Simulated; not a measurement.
SiGe, ordered on the diamond lattice (R-3m) with 4 atoms a cell: a one-shot G0W0 calculation (G0W0@PBE with 138 empty bands, a screening cutoff of 80 eV and a 6×6×6 mesh). The cell was relaxed beforehand with r2SCAN.

The input:
```yaml
crystal:
  lattice:
    - [1.9627184945, 1.1331760511, 6.4105976063]
    - [-1.9627184945, 1.1331760511, 6.4105976063]
    - [0.0, -2.2663521023, 6.4105976063]
  atoms:
    - { symbol: Si, position: [0.1861189418, 0.1861189418, 0.1861189418] }
    - { symbol: Ge, position: [0.6889769731, 0.6889769731, 0.6889769731] }
    - { symbol: Si, position: [0.8138810582, 0.8138810582, 0.8138810582] }
    - { symbol: Ge, position: [0.3110230269, 0.3110230269, 0.3110230269] }
kpoints:
  mp_grid: { grid: [6, 6, 6] }
hamiltonian:
  xc: pbe
scf:
  occupations: { method: fixed }
gw:
  n_empty_bands: 138
  ecut_chi: 80
  qp_bands: [v2, c2]
  qp_kpoints: band_edges
  screening: { model: contour_deformation }
```

Run as `dft run input.yaml --threads 2 --pin off --max-ram 3686MiB --backend cpu --events-out ev --progress --plain --runs-dir out`. It took 9.3 min on 2 threads of Arm Neoverse V1, on a shared host, load about 0.8 per core; peak host memory 0.62 GiB.

What the program printed (shortened):
```
Functional definition: PBE
Crystal: 4 atoms, lattice volume = 85.547 Å³
Basis set: ecut = 420 eV, 1701 PW (Γ)
Bands: 22, of which v1, the nominal top of the filled ones, is band 18 counted from 1 (17 counted from 0)
Symmetry: 12 space group operations
Space group: R-3m (ITA 166)
k-points: 32 of 216
Free energy (F): -9861.450975 eV
Fermi energy:    7.553406 eV
--- G₀W₀: contour deformation, 7 samples at zero and on the imaginary axis and 1 off it, 216 q-points, 138 empty bands' worth ---
    ik  band        ε_KS         Σx   Σc(E_QP)       V_xc       Z   E_QP_lin       E_QP  E_QP is
     0    17      7.5534   -15.1789     0.8408   -14.0752  0.7627     7.2873     7.2905  root
     0    18      7.5534   -15.1789     0.8408   -14.0752  0.7627     7.2873     7.2905  root
     0    19      8.0611   -10.0708    -3.4417   -13.8702  0.7673     8.4271     8.4187  root
     0    20      9.2084   -10.4289    -4.0507   -14.9078  0.7522     9.6556     9.6366  root ?
     3    17      4.9331   -14.6596     1.9269   -12.3820  0.7283     4.5741     4.5824  root
     3    18      5.3494   -15.0718     1.7305   -12.9741  0.7426     4.9722     4.9822  root
     3    19      8.5582    -6.2400    -3.8647   -10.2135  0.7598     8.6675     8.6671  root
     3    20      9.3292    -7.9695    -3.7506   -11.8022  0.7697     9.4115     9.4113  root
     4    17      6.9557   -14.6774     0.8724   -13.5400  0.7572     6.6875     6.6908  root
     4    18      7.0372   -14.9298     0.9685   -13.6821  0.7586     6.7541     6.7580  root
     4    19      9.0328    -9.4706    -3.6325   -13.4121  0.7632     9.3470     9.3417  root
     4    20      9.2784    -7.2496    -4.0092   -11.4318  0.7533     9.4526     9.4514  root
     8    17      5.0344   -14.4159     1.6778   -12.3799  0.7371     4.6671     4.6761  root
     8    18      6.8209   -14.9153     1.0157   -13.6211  0.7556     6.5387     6.5424  root
     8    19      9.8950    -8.9042    -4.0391   -13.2716  0.7525    10.2301    10.2233  root
     8    20     10.4989    -7.0214    -4.5193   -11.7697  0.7343    10.7306    10.7279  root
     9    17      6.3514   -14.8057     1.1772   -13.3325  0.7516     6.0508     6.0554  root
     9    18      6.4088   -15.0052     1.2704   -13.4247  0.7524     6.0933     6.0986  root
     9    19      8.4296    -7.6320    -3.6043   -11.3571  0.7690     8.5509     8.5504  root
     9    20      8.5239    -8.3739    -3.6721   -12.2617  0.7615     8.7415     8.7395  root
    12    17      6.1301   -14.8943     1.2973   -13.2898  0.7493     5.8176     5.8228  root
    12    18      6.1812   -15.0793     1.3907   -13.3671  0.7499     5.8536     5.8596  root
    12    19      8.1127    -6.9744    -3.6055   -10.6465  0.7695     8.1793     8.1792  root
    12    20      8.1736    -6.8557    -3.5669   -10.4520  0.7710     8.2030     8.2030  root
    13    17      7.4011   -15.0583     0.8590   -13.9348  0.7616     7.1334     7.1367  root
    13    18      7.4011   -15.0583     0.8590   -13.9348  0.7616     7.1334     7.1367  root
    13    19      8.3138    -9.4748    -3.4957   -13.2305  0.7642     8.5769     8.5737  root
    13    20      9.3971    -9.8177    -3.9780   -14.1799  0.7541     9.7927     9.7812  root ?
    14    17      6.2181   -14.5553     1.1878   -13.0621  0.7505     5.9077     5.9127  root
    14    18      6.4346   -14.9867     1.2143   -13.4564  0.7553     6.1129     6.1186  root
    14    19      8.9320    -7.2306    -3.7777   -11.1622  0.7576     9.0868     9.0859  root
    14    20      9.7506    -8.4295    -3.9144   -12.5396  0.7602     9.9480     9.9463  root
    15    17      5.1166   -14.6173     1.8252   -12.4456  0.7316     4.7621     4.7702  root
    15    18      5.7361   -15.0442     1.5633   -13.1323  0.7463     5.3794     5.3875  root
    15    19      8.5010    -6.9438    -3.6765   -10.7168  0.7618     8.5979     8.5976  root
    15    20      9.4421    -7.4613    -3.8924   -11.4760  0.7632     9.5650     9.5644  root
  […]
```

The points are ik 0 = (0, 0, 0) (Γ), ik 3 = (0, 0, -1/2), ik 4 = (0, 1/6, 1/6), ik 8 = (0, 1/6, -1/6), ik 9 = (0, 1/3, 1/3), ik 12 = (0, -1/2, -1/2), ik 13 = (1/6, 1/6, 1/6), ik 14 = (1/6, 1/6, 1/3), ik 15 = (1/6, 1/6, -1/2), ik 16 = (1/6, 1/6, -1/3), ik 18 = (1/6, 1/3, 1/3), ik 22 = (1/6, -1/2, -1/2); band 18 is the last filled one.

G0W0 moves the gap on the mesh from 0.51 eV (PBE) to 0.87 eV (Γ to k = (1/3, 1/3, -1/3)). Renormalisation factors Z lie between 0.73 and 0.77. G0W0 here is at a finite number of bands, screening cutoff and k mesh, not at the basis limit.

Simulation only: spin-unpolarised, and no claim that this is the phase found in nature.

Spin-orbit coupling is left out.

For so narrow a gap this mesh doesn't settle the screening, and the bands and cutoff are finite.
